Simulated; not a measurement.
**LiH₂ClO: Quadrupolar parameters**

The cell is a COD entry, ions relaxed with PBE at fixed cell.

Space group Cmcm (No. 63); a = 7.6259, b = 7.7107, c = 7.6592 Å.

| site | Wyckoff | site symmetry | x | y | z |
| --- | --- | --- | --- | --- | --- |
| Li1 | 4b | 2/m.. | 0.5000 | 0.0000 | 0.0000 |
| Li3 | 4c | m2m | 0.5000 | 0.3201 | 0.2500 |
| H | 16h | 1 | 0.6006 | 0.6847 | 0.0714 |
| Cl | 8g | ..m | 0.2601 | 0.0304 | 0.2500 |
| O | 8f | m.. | 0.5000 | 0.7346 | 0.0072 |

One atom of each set is listed; the run and its k-mesh use a cell of 20 atoms with edges of 5.42, 5.42, 7.66 Å.

The numbers come from a DFT calculation (r2SCAN, plane waves and PAW, scalar-relativistic, 500 eV cutoff, Γ-centred 4×4×3 k-points, Fermi–Dirac smearing 0.02 eV).

V_zz is the principal component of the electric field gradient with the largest magnitude, η = (V_xx − V_yy)/V_zz and C_Q = eQV_zz/h.

⁷Li: I = 3/2, Q = -40.10 mb; ²H: I = 1, Q = 2.858 mb; 37Cl: I = 3/2, Q = -63.93 mb; 17O: I = 5/2, Q = -25.58 mb. Nuclear quadrupole moments: year-2017 set (Pyykkö).

Task: Which values are expected at the nuclei?

Result: 

```tsv
site	atoms	first shell	V_zz (10²¹ V/m²)	η	C_Q (MHz)
Li1	2	2 O at 2.05 Å, 4 Cl at 2.66 Å	-0.21	0.11	0.199
Li3	2	2 O at 2.01 Å, 4 Cl at 2.56–2.89 Å; also 2 Li at 3.12 Å	-0.23	0.10	0.222
H	8	1 O at 0.99 Å; also 1 Cl at 2.18 Å	3.31	0.13	0.229
Cl	4	4 Li at 2.56–2.89 Å; also 2 H at 2.18 Å	-0.96	0.78	1.48
O	4	2 H at 0.99 Å, 2 Li at 2.01–2.05 Å	-13.82	0.75	8.55
```

At H V_zz points along its bond to O (within 3°).

The largest force is 0.5 eV/Å, so the atoms aren't at the calculated equilibrium and relaxing them would move these values. With these PAW files V_zz is typically within 2 to 3 % of all-electron values, but misses above 10 % occur on Li. The lattice is static: at room temperature water may turn and average the couplings of its hydrogen. The entry's hydrogen positions were far off; the other atoms hardly move on relaxation.

The run behind this (20 atoms in its input) took 38 s (wall time) on one thread of Intel Xeon Platinum 8375C (Ice Lake). Command: `dft run input.yaml --threads 1 --pin off --max-ram 2560MiB --backend cpu --events-out ev --progress --plain --runs-dir out`. The host was shared with other jobs. The program was a development build.
